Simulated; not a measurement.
Method: DFT PBE, scalar-relativistic, plane waves, PAW. All cells share a 420 eV cutoff and Γ-centred k meshes spaced at most about 0.3 Å⁻¹ (about 0.25 or finer for metals, 2π included). Spin is collinear in cells that carry moments; the others ran without spin or lost their moments.

All energies are static (0 K, no zero-point motion).

Task: Which of these relaxed structures of TiAl4Ni3 is the lowest in energy?
A.
(no moments)
```
CELL_PARAMETERS angstrom
6.02571 0.00000 0.00000
0.00000 6.02571 0.00000
0.00000 0.00000 2.91858
ATOMIC_POSITIONS crystal
Ti 0.50000 0.50000 0.50000
Al 0.23495 0.76505 0.00000
Al 0.23495 0.23495 0.00000
Al 0.76505 0.76505 0.00000
Al 0.76505 0.23495 0.00000
Ni 0.50000 0.00000 0.50000
Ni 0.00000 0.00000 0.50000
Ni 0.00000 0.50000 0.50000
```

B.
(no moments)
```
CELL_PARAMETERS angstrom
2.87986 0.00000 0.00000
0.00000 2.87986 0.00000
0.00000 0.00000 12.66756
ATOMIC_POSITIONS crystal
Ti 0.50000 0.50000 0.00000
Al 0.00000 0.00000 0.84430
Al 0.00000 0.00000 0.15570
Al 0.00000 0.00000 0.38537
Al 0.00000 0.00000 0.61463
Ni 0.50000 0.50000 0.27098
Ni 0.50000 0.50000 0.50000
Ni 0.50000 0.50000 0.72902
```

C.
(no moments)
```
CELL_PARAMETERS angstrom
4.02883 0.00000 0.00000
0.00000 4.02883 0.00000
0.00000 0.00000 6.50511
ATOMIC_POSITIONS crystal
Ti 0.50000 0.50000 0.50000
Al 0.50000 0.00000 0.77165
Al 0.00000 0.50000 0.77165
Al 0.50000 0.00000 0.22835
Al 0.00000 0.50000 0.22835
Ni 0.00000 0.00000 0.00000
Ni 0.50000 0.50000 0.00000
Ni 0.00000 0.00000 0.50000
```

D.
(parallel moments up to 0.9 μB)
```
CELL_PARAMETERS angstrom
-2.98820 2.98820 2.98820
2.98820 -2.98820 2.98820
2.98820 2.98820 -2.98820
ATOMIC_POSITIONS crystal
Al 0.00000 0.50000 0.00000
Al 0.50000 0.50000 0.50000
Al 0.00000 0.00000 0.50000
Al 0.50000 0.00000 0.00000
Ti 0.00000 0.00000 0.00000
Ni 0.50000 0.00000 0.50000
Ni 0.50000 0.50000 0.00000
Ni 0.00000 0.50000 0.50000
```

Result: B. The next of these, C, lies 70 meV/atom higher. Forms: B P4/mmm; C P4/mmm; A P4/mmm; D Im-3m. Counting all near atoms (those within 1.25 times the shortest distance at each site; a plus sign parts nearer from farther groups; a slash parts the counts of unlike sites): B has Ti 12+2, Al 4+9/8+6, Ni 8+5/8+6; C has Ti 12+2, Al 13, Ni 8+4/12+2; A has Ti 14, Al 12, Ni 8+6; D has Ti 8+6, Al 8+6, Ni 8+6. All come from invented guesses. Shaken at random and relaxed again, B came back.

The k mesh leaves some 4 meV/atom of noise in the energy of each metallic cell. Another magnetic order may lie lower. Cells without such a test can be saddle points. Some structure types and database cells were kept out of the candidates from the start, so a known form may be missing.
